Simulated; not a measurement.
# (110) slab of zincblende BAs, 15.2 Å thick as cut, bare faces

PAW, plane waves, no spin–orbit coupling unless named; atoms relaxed with PBEsol, the curve by HSE06. The curve holds the local part of the PAW potentials, so its shape inside matter depends on the files.

```cif
data_structure
_symmetry_space_group_name_H-M 'P 1'
_symmetry_Int_Tables_number 1
_cell_length_a 3.3714
_cell_length_b 4.7679
_cell_length_c 28.1713
_cell_angle_alpha 90.000
_cell_angle_beta 90.000
_cell_angle_gamma 90.000
_cell_volume 452.84
loop_
_atom_site_label
_atom_site_type_symbol
_atom_site_fract_x
_atom_site_fract_y
_atom_site_fract_z
_atom_site_occupancy
B1 B 0.99848 0.00821 0.70997 1
B2 B 0.99759 0.00814 0.47032 1
B3 B 0.99852 0.94645 0.24457 1
B4 B 0.99793 0.00836 0.58998 1
B5 B 0.99828 0.00660 0.35109 1
B6 B 0.49831 0.50667 0.64929 1
B7 B 0.49792 0.50848 0.41038 1
B8 B 0.49839 0.44616 0.75582 1
B9 B 0.49763 0.50793 0.53003 1
B10 B 0.49849 0.50841 0.29038 1
As1 As 0.99833 0.25742 0.65009 1
As2 As 0.99791 0.25880 0.41057 1
As3 As 0.99837 0.23815 0.77532 1
As4 As 0.99760 0.25837 0.53014 1
As5 As 0.99850 0.26327 0.29080 1
As6 As 0.49795 0.75873 0.58976 1
As7 As 0.49828 0.75746 0.35027 1
As8 As 0.49847 0.76308 0.70963 1
As9 As 0.49755 0.75839 0.47023 1
As10 As 0.49854 0.73848 0.22504 1
```

Planar mean of the electrostatic potential energy along the normal, from the vacuum level:

| z (Å) | v (eV) |
| --- | --- |
| 0.00 | 0.00 |
| 0.29 | 0.00 |
| 0.73 | 0.00 |
| 1.03 | 0.00 |
| 1.32 | 0.00 |
| 1.76 | 0.00 |
| 2.05 | 0.00 |
| 2.35 | 0.00 |
| 2.64 | 0.00 |
| 3.08 | 0.00 |
| 3.37 | -0.01 |
| 3.67 | -0.02 |
| 4.11 | -0.06 |
| 4.40 | -0.13 |
| 4.70 | -0.31 |
| 5.14 | -1.08 |
| 5.43 | -2.55 |
| 5.72 | -4.73 |
| 6.02 | -5.61 |
| 6.46 | -7.82 |
| 6.75 | -10.48 |
| 7.04 | -10.48 |
| 7.48 | -8.56 |
| 7.78 | -9.74 |
| 8.07 | -10.59 |
| 8.51 | -9.87 |
| 8.80 | -8.36 |
| 9.10 | -7.86 |
| 9.39 | -8.99 |
| 9.83 | -10.58 |
| 10.12 | -10.32 |
| 10.42 | -8.85 |
| 10.86 | -7.97 |
| 11.15 | -9.51 |
| 11.44 | -10.55 |
| 11.88 | -9.93 |
| 12.18 | -8.39 |
| 12.47 | -7.88 |
| 12.77 | -9.12 |
| 13.21 | -10.63 |
| 13.50 | -10.24 |
| 13.79 | -8.78 |
| 14.23 | -8.03 |
| 14.53 | -9.56 |
| 14.82 | -10.57 |
| 15.26 | -9.93 |
| 15.55 | -8.38 |
| 15.85 | -7.90 |
| 16.14 | -9.14 |
| 16.58 | -10.62 |
| 16.87 | -10.22 |
| 17.17 | -8.72 |
| 17.61 | -8.02 |
| 17.90 | -9.65 |
| 18.19 | -10.59 |
| 18.63 | -9.79 |
| 18.93 | -8.29 |
| 19.22 | -7.86 |
| 19.51 | -9.08 |
| 19.95 | -10.60 |
| 20.25 | -10.32 |
| 20.54 | -9.08 |
| 20.98 | -9.41 |
| 21.28 | -10.94 |
| 21.57 | -9.40 |
| 22.01 | -5.91 |
| 22.30 | -5.36 |
| 22.60 | -3.80 |
| 22.89 | -1.69 |
| 23.33 | -0.48 |
| 23.62 | -0.21 |
| 23.92 | -0.09 |
| 24.36 | -0.03 |
| 24.65 | -0.01 |
| 24.94 | 0.00 |
| 25.38 | 0.00 |
| 25.68 | 0.00 |
| 25.97 | 0.00 |
| 26.26 | 0.00 |
| 26.70 | 0.00 |
| 27.00 | 0.00 |
| 27.29 | 0.00 |
| 27.73 | 0.00 |
| 28.02 | 0.00 |

Task: How far below the vacuum level do the top filled and the lowest empty level lie, by each functional?

Result: PBEsol: 5.08 and 4.87 eV (gap 0.21 eV, a 6×4×1 mesh); HSE06: 5.50 and 4.52 eV (gap 0.98 eV, a 4×3×1 mesh). Either level can be a surface state and not a band edge of the crystal.

Timing: 4 timed runs behind this (inputs of 2 to 20 atoms) took 0.8 s to 6 min of wall time each, on 7 to 8 threads of Arm Neoverse V2 (where recorded), plus one NVIDIA GB200 GPU for 2 of the runs. For example: PBEsol single point (2 atoms), 0.8 s on 7 threads; HSE06 single point (2 runs, 2 to 20 atoms), 10 s to 6 min each on 7 to 8 threads, plus one NVIDIA GB200 GPU for one of the runs. This isn't a like-for-like benchmark. Some hosts were shared with other jobs. The program was a development build.
